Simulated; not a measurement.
The calculation used an electronic-structure code, DFT PBE, scalar-relativistic, plane waves, PAW. All cells share a 420 eV cutoff and Γ-centred k meshes spaced at most about 0.3 Å⁻¹ (about 0.25 or finer for metals, 2π included). No spin polarisation.

All energies are static (0 K, no zero-point motion).

Two forms of BiTe3O were relaxed alike.

A.

```
CELL_PARAMETERS angstrom
3.25632 0.00000 0.00000
0.00000 3.25632 0.00000
0.00000 0.00000 13.72501
ATOMIC_POSITIONS crystal
Bi 0.00000 0.00000 0.50000
Te 0.00000 0.00000 0.26998
Te 0.00000 0.00000 0.73002
Te 0.50000 0.50000 0.00000
O 0.00000 0.00000 0.00000
```

B.

```
CELL_PARAMETERS angstrom
4.97811 0.00000 0.00000
0.00000 4.97811 0.00000
0.00000 0.00000 4.97811
ATOMIC_POSITIONS crystal
Bi 0.50000 0.50000 0.50000
Te 0.00000 0.00000 0.50000
Te 0.50000 0.00000 0.00000
Te 0.00000 0.50000 0.00000
O 0.00000 0.00000 0.00000
```

Task: Which form is favoured at zero pressure, and by what margin per atom?

Result: A is lower, by 121 meV/atom. A has space group P4/mmm (No. 123), 29.1 Å³/atom and no gap on its mesh; B has the antiperovskite type, space group Pm-3m (No. 221), 24.7 Å³/atom and no gap. Counting Bi or Te atoms around O (for each partner element, those within 1.25 times its shortest distance or 1.15 times the sum of covalent radii, where it is the nearest in units of that sum or under 1.3; the shortest distance is added where it is long for a bond), A has O 4 and B has O 6 from 2.5 Å. Both come from invented guesses.

Weakly bound directions are ill-defined at this level, which has no dispersion term (P4/mmm), and this can change margins and order among such cells. These runs have no spin–orbit coupling, which can matter for Bi and Te. In P4/mmm, Pm-3m an odd number of electrons in the primitive cell allows no gap without spin; a larger cell or a magnetic state could open one. Cells relaxed within their symmetry can be saddle points.
